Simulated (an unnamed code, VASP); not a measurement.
# Two plane-wave programs on SrTe

```
CELL_PARAMETERS angstrom
-0.08130 3.35276 3.35276
3.35276 -0.08130 3.35276
3.27145 3.27145 0.00000
ATOMIC_POSITIONS crystal
Sr 0.00000 0.00000 0.00000
Te 0.50000 0.50000 0.50000
```

Change from the starting cell: shear_xy strain -4.8%.

Alike in both runs: task single point; functional PBE; k mesh 6 × 6 × 6; occupations fermi-dirac, width 0.02 eV; no spin polarisation.

|  | VASP | unnamed code |
| --- | --- | --- |
| version | VASP 6.6.1 | unnamed code |
| potentials or method | VASP PAW PBE potentials, release 64 (Sr_sv, Te) | plane waves, PAW |
| plane-wave cutoff (eV) | 520 | 420 |
| valence electrons in the cell | 16 | 26 |

The unnamed code gave:

- gap on the k mesh at the Fermi level (eV): 1.63
- pressure (GPa): 0.2
- largest component of the traceless stress (GPa): 0.72

Q: Estimate VASP's values.

A: gap on the k mesh at the Fermi level (eV): 1.61; pressure (GPa): 0.3; largest component of the traceless stress (GPa): 0.72.

The two sets of potentials don't hold the same shells in valence.

Caveats: spin-orbit coupling is left out, which moves the levels of the heavy elements. A k mesh can miss the band edges.

Run times:

- unnamed code: 3 s of wall time on 4 threads (processor not recorded), started by `dft run input.yaml --threads 4 --pin off --max-ram 3686MiB --backend cpu --events-out ev --progress --plain --runs-dir out`.

Each time is that of a single run on a shared host, so it is rough. A run may also have computed things that aren't shown. The unnamed code was a development build.
